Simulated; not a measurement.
Runs of the program on SnS. It takes space group Cmmm (No. 65, orthorhombic). Conventional cell: a = 3.709 Å, b = 5.301 Å, c = 5.194 Å, α = 90.00°, β = 90.00°, γ = 90.00°. Around Sn (site symmetry mmm) lie 4 S at 3.19 Å and 4 Sn at 3.23 Å. S (site symmetry mmm) is surrounded by 4 Sn at 3.19 Å and 4 S at 3.23 Å. The cell was built by a generator and needn't be a form met in nature.

```tsv
task	level	spin	cell	k mesh	smearing	points for each segment of the path	gap on the mesh (eV)	pressure (GPa)
band structure	PBE	off	as given	9 × 9 × 5	fermi-dirac 0.05 eV	14	none	-5.7
relaxation of cell and atoms	PBE	off	relaxed	9 × 9 × 5	fermi-dirac 0.05 eV	-	none	0.0
band structure	LDA	off	as given	9 × 9 × 5	fermi-dirac 0.05 eV	14	none	(a)
single point	PBE	off	as given	9 × 9 × 5	gaussian 0.011 eV	-	none	-5.7
band structure	PBE	SOC, no magnetisation	as given	7 × 7 × 4	fermi-dirac 0.05 eV	14	none	-5.9
```

Alike in all rows: potentials or basis built-in PAW; cutoff (eV) 420.

Question: Estimate the missing entries.

Answer: (a) -9.7.

Caveats: spin-orbit coupling is left out, which moves the levels of the heavy elements (some runs); the plane-wave basis is chosen anew once the cell has moved, so the energies of steps on either side of that aren't comparable (some runs); the PAW data sets come from PBE, with cores solved anew for the run's functional, which leaves a small shift of forces and pressure (some runs).

A k mesh can miss the band edges, and rows without SOC leave out spin-orbit coupling on Sn.

A gap of «none» marks a metal or a gap under the smearing width.

Wall-clock times with 2 atoms in the input: PBE single point, 2 s; PBE band structure, 3.1 s; LDA band structure, 4.3 s; PBE band structure with spin-orbit coupling, 18 s; PBE cell relaxation, 27 s. They ran on 2 threads of Arm Neoverse V2. Launch command: `dft run input.yaml --threads 2 --pin off --max-ram 5632MiB --backend cpu --events-out ev --progress --plain --runs-dir out`. This isn't a like-for-like benchmark. The hosts were shared with other jobs. The program was a development build.
